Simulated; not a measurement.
Input, command and steps of a relaxation.

```yaml
crystal:
  lattice:
    - [-4.88783601, 4.88783601, -1.62927867]
    - [-4.88783601, -1.62927867, 4.88783601]
    - [1.62927867, 4.88783601, 4.88783601]
  atoms:
    - { symbol: Al, position: [0.8002081138, 0.2992950098, 0.3004202324] }
    - { symbol: Al, position: [0.2999620882, 0.798109761, 0.2960451704] }
    - { symbol: Al, position: [0.5019253485, 0.9990918158, 0.4999061106] }
    - { symbol: Al, position: [0.999178317, 0.5003473134, 0.4980069371] }
    - { symbol: Al, position: [0.0985922897, 0.1019798011, 0.5969154538] }
    - { symbol: Al, position: [0.900269836, 0.9022996853, 0.4016800584] }
    - { symbol: Al, position: [0.5926010246, 0.5939572127, 0.6019181677] }
    - { symbol: Al, position: [0.7019248192, 0.1993960708, 0.7003963444] }
    - { symbol: Al, position: [0.2026784236, 0.6964184777, 0.6999566649] }
    - { symbol: Al, position: [0.7961437827, 0.8018307764, 0.7993786867] }
    - { symbol: Nb, position: [0.9987330106, 0.9981582032, 0.0038868223] }
    - { symbol: Nb, position: [0.4987646325, 0.5015692984, 0.0035372315] }
    - { symbol: Nb, position: [0.5998470345, 0.0973077051, 0.0987605716] }
    - { symbol: Nb, position: [0.1031898894, 0.601335626, 0.0951111123] }
    - { symbol: Nb, position: [0.2036783279, 0.1958583654, 0.2018898889] }
    - { symbol: Nb, position: [0.6983637246, 0.7025488108, 0.197432142] }
    - { symbol: Nb, position: [0.4005956169, 0.3957737282, 0.3980758629] }
    - { symbol: Nb, position: [0.3003138458, 0.3012989371, 0.796978245] }
    - { symbol: Nb, position: [0.9024071433, 0.4013290731, 0.8962236316] }
    - { symbol: Nb, position: [0.4046629556, 0.8993185246, 0.8998500771] }
  symmetry: { detect: false }
basis:
  ecutwfc: 420
kpoints:
  mp_grid: { grid: [2, 2, 2], shift: [0.5, 0.5, 0.5] }
hamiltonian:
  xc: pbe
scf:
  occupations: { method: gaussian, width: 0.1 }
  lower_state_search: "off"
output:
  forces: true
  stress: true
  eigenvalues: true
relax:
  adjacent_minimum: "off"
  f_tol: 0.04
  max_steps: 50
  cell: { stress_tol: 0.3 }
```

```bash
dft run input.yaml --threads 4 --pin off --max-ram 9216MiB --backend cpu --events-out ev --progress --plain --runs-dir out
```

The calculation used DFT PBE, scalar-relativistic, plane waves, PAW.

Of 8 frames 7 are shown, positions in Å and forces in eV/Å; the SCF threshold varies from step to step. Steps run on the plane waves of an earlier cell, with a Pulay correction in the pressure. The basis is chosen afresh for the last frame, the zero of the energies, and at times for earlier ones too; energy and pressure can step there, also at an unchanged geometry. Where two frames share a geometry here, they differ by under 2 meV/atom and 0.3 GPa. The mark taken_back stands on steps that the optimiser undid.

```xyz
20
Lattice="-4.8878 4.8878 -1.6293 -4.8878 -1.6293 4.8878 1.6293 4.8878 4.8878" Properties=species:S:1:pos:R:3:forces:R:3 pbc="T T T" step=1 free_energy_over_end_meV_per_atom=49.32 pressure_GPa=-0.93
Al   -4.8847    4.8921    1.6275   -0.3644   -0.5433   -0.3330
Al   -4.8849    1.6128    4.8593   -0.1066   -0.0826   -0.3505
Al   -6.5222    3.2690    6.5091    0.2042   -0.0303   -0.2226
Al   -6.5180    6.5028    3.2519   -0.0321   -0.2126   -0.0246
Al   -0.0078    3.2334    3.2555   -0.0523    0.4212    0.2489
Al   -8.1562    4.8936    4.9068   -0.2571   -0.2591   -0.4171
Al   -4.8190    4.8709    4.8797   -0.1266    0.2449    0.1642
Al   -3.2644    6.5294    3.2544    0.2010   -0.1223    0.3699
Al   -3.2542    3.2773    6.4950    0.0747    0.1098    0.0679
Al   -6.5082    6.4922    6.5293    0.1879    0.4263    0.0348
Nb   -9.7541    3.2744    3.2706   -0.8673   -0.0941   -0.0891
Nb   -4.8837    1.6380    1.6563   -0.3826    0.1524   -0.1609
Nb   -3.2467    3.2561   -0.0190    0.7077    0.4185   -0.0267
Nb   -3.2886   -0.0105    3.2360    1.3089   -0.1452    0.4263
Nb   -1.6239    1.6632    1.6123   -0.2665   -0.2512    0.3187
Nb   -6.5258    3.2339    3.2611    0.2002    1.1091    0.6296
Nb   -3.2439    3.2590    3.2275   -0.0929    0.0276    0.2874
Nb   -1.6421    4.8725    4.8789    0.3270    0.3168    0.0692
Nb   -4.9123    8.1375    4.8720   -0.3363   -0.3770   -0.5012
Nb   -4.9075    4.9110    8.1347   -0.3272   -1.1090   -0.4915
20
Lattice="-4.8983 4.8588 -1.5913 -4.8982 -1.5887 4.8664 1.5979 4.8529 4.8607" Properties=species:S:1:pos:R:3:forces:R:3 pbc="T T T" step=2 free_energy_over_end_meV_per_atom=21.32 pressure_GPa=1.47
Al   -4.9504    4.7874    1.5877    0.0075   -0.4368   -0.3465
Al   -4.9298    1.5905    4.7826   -0.3045   -0.3745   -0.4333
Al   -6.5354    3.2645    6.4495   -0.1246   -0.1348   -0.3824
Al   -6.5521    6.4382    3.2569    0.0687   -0.2369    0.0557
Al   -0.0376    3.2610    3.2735   -0.0765   -0.1242   -0.1311
Al   -8.2454    4.8676    4.8693   -0.4538   -0.0504    0.0104
Al   -4.8595    4.9079    4.9143   -0.0006    0.3126    0.2668
Al   -3.2600    6.4727    3.2902    0.1132    0.1036    0.0241
Al   -3.2576    3.2891    6.4706    0.1433   -0.0087    0.0888
Al   -6.5297    6.5424    6.5436    0.2648    0.2646    0.3734
Nb   -9.8981    3.2741    3.2742    1.0961    0.0580    0.1039
Nb   -4.9356    1.6736    1.6712    0.2693    0.2378    0.2523
Nb   -3.1521    3.2886   -0.0251   -0.5482   -0.1561   -0.0581
Nb   -3.1332   -0.0228    3.2774   -0.9466   -0.0221   -0.1090
Nb   -1.6673    1.6409    1.6661    0.0994    0.3035   -0.2585
Nb   -6.4999    3.3967    3.3631    0.2022   -0.5802   -0.0059
Nb   -3.2790    3.2663    3.2717    0.1018    0.0354   -0.1465
Nb   -1.6372    4.8961    4.8850   -0.1733    0.1493    0.3096
Nb   -5.0029    8.0286    4.7915    0.1339    0.0495    0.1089
Nb   -4.9958    4.7587    8.0243    0.1280    0.6104    0.2776
20
Lattice="-4.8924 4.8772 -1.5567 -4.8965 -1.5646 4.8660 1.6196 4.9562 4.9409" Properties=species:S:1:pos:R:3:forces:R:3 pbc="T T T" step=3 free_energy_over_end_meV_per_atom=4.25 pressure_GPa=0.06
Al   -4.9766    4.7009    1.5359    0.0098   -0.0254    0.0266
Al   -4.9669    1.5511    4.6810   -0.0705   -0.0288   -0.0310
Al   -6.4881    3.3203    6.3733   -0.0372    0.0236    0.0618
Al   -6.5002    6.3998    3.3047    0.0175    0.0574    0.0931
Al   -0.1162    3.3829    3.3829   -0.0377   -0.1394   -0.1809
Al   -8.3624    4.9618    4.9429   -0.0941    0.0006    0.0435
Al   -4.7920    5.0903    5.0684   -0.1535   -0.1263   -0.1390
Al   -3.2050    6.5733    3.3163   -0.0046    0.1149   -0.1400
Al   -3.2235    3.3281    6.5633    0.0568   -0.1342    0.0573
Al   -6.3856    6.7731    6.7507    0.0329    0.0395    0.0716
Nb   -9.8397    3.3008    3.2943    0.1311    0.1348    0.0994
Nb   -4.9148    1.7578    1.7483   -0.0376    0.1244    0.1391
Nb   -3.1732    3.2828   -0.0122   -0.0615    0.0930    0.0654
Nb   -3.1667   -0.0130    3.2677   -0.1779    0.0822    0.1031
Nb   -1.6354    1.6966    1.6885    0.0150   -0.0492   -0.1232
Nb   -6.4590    3.5133    3.4971   -0.1083   -0.5636   -0.4921
Nb   -3.2208    3.3771    3.3584    0.2174   -0.2115   -0.2183
Nb   -1.6536    5.0589    5.0460   -0.0561    0.1766    0.1869
Nb   -4.9968    8.1200    4.8289    0.1583    0.0764    0.2599
Nb   -5.0039    4.8402    8.0981    0.2002    0.3549    0.1167
20
Lattice="-4.7759 4.8356 -1.5762 -4.7973 -1.5676 4.9256 1.6358 4.9891 5.0578" Properties=species:S:1:pos:R:3:forces:R:3 pbc="T T T" step=4 free_energy_over_end_meV_per_atom=7.87 pressure_GPa=0.79 taken_back
Al   -4.8571    4.6775    1.6138   -0.0358   -0.0603   -0.0067
Al   -4.8525    1.5398    4.7737    0.1249    0.0168   -0.0332
Al   -6.3381    3.3676    6.4864    0.1203   -0.0854   -0.1316
Al   -6.3644    6.3487    3.4850   -0.0960   -0.0083   -0.2535
Al   -0.1365    3.3816    3.4191    0.0879    0.0312    0.1349
Al   -8.1912    4.8441    5.0500    0.0128    0.2020   -0.1843
Al   -4.5989    5.0597    5.0816   -0.0168   -0.1478    0.0414
Al   -3.0386    6.7407    3.3183   -0.1997   -0.4516    0.1925
Al   -3.0745    3.3203    6.7889   -0.1953    0.1120   -0.2853
Al   -6.1906    6.7707    6.8595    0.1685    0.0227   -0.0099
Nb   -9.6337    3.2568    3.3187    0.0678   -0.0829   -0.0603
Nb   -4.8294    1.7306    1.7843    0.1998   -0.0028   -0.0364
Nb   -3.0944    3.2889    0.0139   -0.0477   -0.0418    0.0401
Nb   -3.0898   -0.0051    3.3216   -0.0237    0.1112    0.0269
Nb   -1.5846    1.6659    1.6809    0.0083    0.0561    0.1522
Nb   -6.3051    3.4175    3.4949   -0.0895    0.2640    0.3258
Nb   -3.0680    3.3024    3.3686    0.0051    0.2392    0.2417
Nb   -1.6212    5.1003    5.1475   -0.0771   -0.0012    0.1086
Nb   -4.8404    8.1203    4.9628    0.0349    0.0137   -0.2470
Nb   -4.8544    4.8937    8.2558   -0.0486   -0.1871   -0.0158
20
Lattice="-4.8671 4.8668 -1.5811 -4.8720 -1.5827 4.8768 1.6423 4.9610 4.9661" Properties=species:S:1:pos:R:3:forces:R:3 pbc="T T T" step=5 free_energy_over_end_meV_per_atom=0.35 pressure_GPa=-0.27
Al   -4.9453    4.6907    1.5540   -0.0133   -0.0272    0.0335
Al   -4.9384    1.5481    4.6942   -0.0144    0.0244   -0.0195
Al   -6.4404    3.3226    6.3890   -0.0056    0.0219   -0.0385
Al   -6.4627    6.3820    3.3390    0.0177   -0.0303   -0.0043
Al   -0.1123    3.3728    3.3800    0.0178    0.0052    0.0111
Al   -8.3286    4.9176    4.9373    0.0133    0.0126    0.0138
Al   -4.7426    5.0424    5.0316   -0.0080   -0.0287   -0.0050
Al   -3.1550    6.6079    3.2952   -0.0202    0.0063   -0.0108
Al   -3.1711    3.3042    6.6105   -0.0124   -0.0154    0.0148
Al   -6.3151    6.7504    6.7522   -0.0159   -0.0135   -0.0124
Nb   -9.7829    3.2740    3.2754   -0.0635   -0.0042    0.0130
Nb   -4.9016    1.7439    1.7471    0.0757    0.0330    0.0217
Nb   -3.1619    3.2850   -0.0045    0.0359    0.0169   -0.0565
Nb   -3.1603   -0.0061    3.2801    0.0399   -0.0535    0.0278
Nb   -1.6087    1.6819    1.6766   -0.0676   -0.0152    0.0000
Nb   -6.4421    3.4449    3.4521    0.0221    0.0198    0.0148
Nb   -3.1472    3.3383    3.3400   -0.0157    0.0474    0.0204
Nb   -1.6360    5.0725    5.0761    0.0165    0.0408    0.0223
Nb   -4.9351    8.1211    4.8507   -0.0033   -0.0218    0.0038
Nb   -4.9422    4.8528    8.1345    0.0009   -0.0185   -0.0499
20
Lattice="-4.8518 4.8799 -1.5833 -4.8514 -1.5843 4.8756 1.6331 4.9667 4.9629" Properties=species:S:1:pos:R:3:forces:R:3 pbc="T T T" step=6 free_energy_over_end_meV_per_atom=0.11 pressure_GPa=0.08
Al   -4.9272    4.6938    1.5450    0.0305    0.0255    0.0146
Al   -4.9264    1.5530    4.6860    0.0270    0.0158    0.0179
Al   -6.4225    3.3389    6.3698   -0.0176   -0.0193    0.0193
Al   -6.4211    6.3810    3.3271   -0.0095    0.0174   -0.0046
Al   -0.1208    3.3890    3.3784    0.0225   -0.0078   -0.0083
Al   -8.2994    4.9376    4.9286    0.0099    0.0223    0.0177
Al   -4.7238    5.0467    5.0416    0.0080    0.0058   -0.0173
Al   -3.1565    6.6148    3.2899   -0.0256    0.0099   -0.0296
Al   -3.1531    3.2977    6.6022   -0.0323   -0.0314    0.0201
Al   -6.3023    6.7583    6.7477   -0.0231   -0.0011   -0.0017
Nb   -9.7552    3.2861    3.2792    0.0335   -0.0005   -0.0110
Nb   -4.8775    1.7611    1.7521   -0.0038   -0.0166   -0.0017
Nb   -3.1482    3.2920   -0.0175    0.0048    0.0199    0.0013
Nb   -3.1479   -0.0124    3.2853   -0.0122    0.0040    0.0093
Nb   -1.6083    1.6849    1.6801    0.0301    0.0122   -0.0060
Nb   -6.4158    3.4570    3.4484   -0.0074   -0.0237   -0.0130
Nb   -3.1295    3.3549    3.3442    0.0444    0.0180    0.0431
Nb   -1.6302    5.0983    5.0883   -0.0405   -0.0182   -0.0264
Nb   -4.9262    8.1329    4.8495   -0.0252    0.0082   -0.0421
Nb   -4.9250    4.8592    8.1198   -0.0137   -0.0404    0.0182
20
Lattice="-4.8489 4.8818 -1.5783 -4.8490 -1.5785 4.8815 1.6246 4.9675 4.9671" Properties=species:S:1:pos:R:3:forces:R:3 pbc="T T T" step=8 free_energy_over_end_meV_per_atom=0.00 pressure_GPa=0.05
Al   -4.9193    4.6993    1.5546    0.0000    0.0134    0.0019
Al   -4.9190    1.5601    4.6941    0.0033   -0.0023    0.0120
Al   -6.4188    3.3381    6.3803   -0.0058    0.0019   -0.0007
Al   -6.4203    6.3864    3.3325   -0.0040   -0.0016    0.0017
Al   -0.1216    3.3916    3.3860   -0.0153    0.0064    0.0067
Al   -8.2884    4.9518    4.9468    0.0040    0.0024    0.0021
Al   -4.7255    5.0531    5.0458   -0.0040   -0.0013    0.0017
Al   -3.1661    6.6191    3.2881   -0.0036   -0.0080    0.0002
Al   -3.1673    3.2941    6.6125   -0.0013    0.0009   -0.0072
Al   -6.3124    6.7622    6.7562    0.0072    0.0020    0.0016
Nb   -9.7456    3.2987    3.2937   -0.0207   -0.0006   -0.0031
Nb   -4.8774    1.7649    1.7597   -0.0178   -0.0021   -0.0020
Nb   -3.1484    3.2923   -0.0132    0.0057    0.0090   -0.0238
Nb   -3.1486   -0.0087    3.2866    0.0052   -0.0220    0.0104
Nb   -1.6060    1.6884    1.6831    0.0222   -0.0074   -0.0052
Nb   -6.4155    3.4594    3.4545   -0.0025    0.0000   -0.0076
Nb   -3.1246    3.3602    3.3541    0.0213    0.0053    0.0078
Nb   -1.6446    5.1026    5.0967    0.0036    0.0056    0.0065
Nb   -4.9327    8.1398    4.8568    0.0006   -0.0039    0.0007
Nb   -4.9328    4.8627    8.1342    0.0022    0.0024   -0.0036
```

The run took 14 s on 4 threads of AMD EPYC 9R45 96-Core Processor (Zen 5), on a shared host, peak memory 0.97 GiB.

The k mesh is coarse.